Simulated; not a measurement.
# Zr2Si4GePd: from a coarse screen to converged energies

Theory: DFT PBE, scalar-relativistic, plane waves, PAW. Each cell gets a short relaxation within its symmetry: 420 eV, a coarse mesh through Γ, smearing of 0.2 eV, at most 16 steps to 0.08 eV/Å and 0.8 GPa. No spin polarisation. Energies are free energies per atom, good to about 0.1 eV/atom between metallic cells, end volumes are rough, and groups of ends are read at 0.1 Å.

The best distinct ends for Zr2Si4GePd, in the order of the screen (coordination counts Pd, Si or Zr atoms around Ge (for each partner element, those within 1.25 times its shortest distance or 1.15 times the sum of covalent radii, where it is the nearest in units of that sum or under 1.3; a plus sign parts groups by distance over the sum of covalent radii)):

```
cell    form                                       sites  coordination  k mesh  V (Å³/atom)  ΔF (meV/atom)
   1    Pmmn  Zr 2b, 2a; Si 2a, 2b, 2b, 2a; Ge 2a; Pd 2b          Ge 7   4×4×1         17.2              0
   2   I-42m                  Zr 4c; Si 8i; Ge 2b; Pd 2a        Ge 8+4   4×4×4         16.6             13
   3    Amm2  Zr 2a, 2b; Si 2a, 2b, 2a, 2b; Ge 2b; Pd 2a          Ge 9   4×4×4         17.5             37
   4  P4/mmm              Zr 1d, 1a; Si 4i; Ge 1b; Pd 1c          Ge 4   4×4×2         16.6             81
   5  P4/mmm              Zr 1d, 1b; Si 4i; Ge 1c; Pd 1a        Ge 2+8   4×4×3         16.7            100
```

Each was then relaxed again at the same cutoff on a converged mesh (about 0.25 Å⁻¹ or finer for metals, 0.3 Å⁻¹ for insulators) with narrower smearing and tight tolerances.

Q: Does the order hold, and how far do the energies move?

A: The order holds; relative to cell 1, the largest shift is 44 meV/atom, for cell 5.

```tsv
cell	k mesh	smearing (eV)	V (Å³/atom)	ΔE (meV/atom)	shift from the screen (meV/atom)	gap on mesh (eV)
1	8×8×2	0.10	17.3	0	0	0.00
2	8×8×8	0.10	16.6	29	16	0.00
3	8×10×10	0.10	17.6	47	10	0.00
4	8×8×4	0.10	16.6	107	26	0.00
5	6×6×6	0.10	16.8	144	44	0.00
```

Energies count from cell 1; meshes are those of each computed cell. The screen's values are free energies at wide smearing, which favour metallic cells; the refined ones are extrapolated to zero smearing.

The k mesh leaves some 4 meV/atom of noise in the energy of each metallic cell. Trial moments fell under 0.15 μB along the way in Pmmn, I-42m, Amm2 and P4/mmm; another start might hold them. Some candidate types were left out of the draw beforehand, so a known form may be missing.

Wall times with 8 to 16 atoms in the input, where recorded: PBE single point (4 runs), 13 to 61 s each; PBE cell relaxation (8 runs), 22 s to 3.2 min each. They ran on one thread of Intel Xeon Platinum 8488C (Sapphire Rapids). Launch command: `dft run input.yaml --threads 1 --pin off --max-ram 2560MiB --backend cpu --events-out ev --progress --plain --runs-dir out`. This isn't a like-for-like benchmark. The hosts were shared, and the program was a development build.
